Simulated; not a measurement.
**What settings do to one calculation: Zr started on a Ga site next to a Mg vacancy in spinel MgGa2O4, 13 atoms, charge 0**

unnamed code (PAW, plane waves), atoms fixed. The base input:

```yaml
crystal:
  lattice:
    - [0.000000, 4.179984, 4.179984]
    - [4.179984, 0.000000, 4.179984]
    - [4.179984, 4.179984, 0.000000]
  atoms:
    - { symbol: Mg, position: [0.871904, 0.883077, 0.872469] }
    - { symbol: Zr, position: [0.506797, 0.493580, 0.495500], spin: 0.375 }
    - { symbol: Ga, position: [0.498558, 0.497564, 0.000405] }
    - { symbol: Ga, position: [0.498476, 0.003109, 0.498092] }
    - { symbol: Ga, position: [0.000899, 0.500391, 0.495749] }
    - { symbol: O, position: [0.260949, 0.261512, 0.264635], spin: 0.375 }
    - { symbol: O, position: [0.263264, 0.257521, 0.719243], spin: 0.375 }
    - { symbol: O, position: [0.259957, 0.717173, 0.260475], spin: 0.375 }
    - { symbol: O, position: [0.713695, 0.262035, 0.260271], spin: 0.375 }
    - { symbol: O, position: [0.742782, 0.737728, 0.283102], spin: 0.375 }
    - { symbol: O, position: [0.729772, 0.737743, 0.738432] }
    - { symbol: O, position: [0.734117, 0.289539, 0.738504], spin: 0.375 }
    - { symbol: O, position: [0.280849, 0.740460, 0.740515], spin: 0.375 }
kpoints:
  mp_grid: { grid: [2, 2, 2], shift: [0.5, 0.5, 0.5] }
hamiltonian:
  xc: pbesol
magnetization:
  spin_polarized: true
scf:
  occupations: { method: fermi_dirac, width: 0.01 }
output:
  forces: true
  eigenvalues: true
  stress: true
  populations: true
```

Command:

```sh
dft run in.yaml --threads 7 --pin off --max-ram 13300MiB --runs-dir r --events-out ev --progress --plain
```

It converged in 21 iterations and 4 s of wall time on 7 threads of a Neoverse-V2 processor, on a host shared with other runs; peak host memory 0.82 GiB; largest force component 2.50 eV/Å, pressure 11.78 GPa. The cutoff was the default, 420 eV. The base isn't a converged reference: it has few k points, and its atoms are unrelaxed. Each run below changes the keys shown and caps the iterations.

```csv
run,changed,ending,iterations,free energy less the base (meV per atom),rms change of forces (eV/Å),change of pressure (GPa),"wall time (s, shared host)"
2,max_iter 2,not converged,–,–,–,–,–
3,"ecutwfc 480 eV, max_iter 90, k points a 3×3×3 mesh centred on Γ, total_charge -2",converged,21,other zero,1.059,-0.72,11 CPU
4,"initial_magnetization 2, accuracy low (cutoff and grids as in the base), max_iter 70",converged,16,0.0,0.000,0.00,3.2 CPU
5,"mixing beta 0.6, xc_grid 2 (2 is the default), n_extra_bands 0, max_iter 90",refused,–,–,–,–,–
6,"ecutrho_ratio 8, max_iter 70, k points the single k point (½, ½, ½)",converged,17,52.8,0.452,1.14,1.5 CPU
```

«Other zero»: another functional, charge or dispersion term moves the zero of energy, so the difference says nothing of accuracy.

Runs lost to time or memory, or doubtful for a known weakness of the program, are left out.

Task: Which changes leave the result alone, and which of the same physical model moves the forces most?

Result: The forces move by under 0.002 eV/Å in run 4. Run 6 (ecutrho_ratio 8, max_iter 70, k points the single k point (½, ½, ½)) moves them most among the runs with the same functional, charge and dispersion term, by 0.452 eV/Å.

Task: Why did some runs give no result?

Result: - run 2: did not converge after 2 iterations: dr2 = 6.52e0 (threshold 1.00e-7), under the density mixer `msr1`, which `scf.mixing.algorithm: auto` chose by the deck's other keys (type `scf.mixing.algorithm: msr1` to keep it);
- run 5: inconsistent input (scf.n_extra_bands): n_bands = 55 cannot host the net starting moment |Σ_I m_I| = 3.0000 μB: with N_el = 109 the majority spin channel must hold (N_el + |M|)/2 = 56.0000 electrons at no more than one per band — at least 56 bands (55 bands …
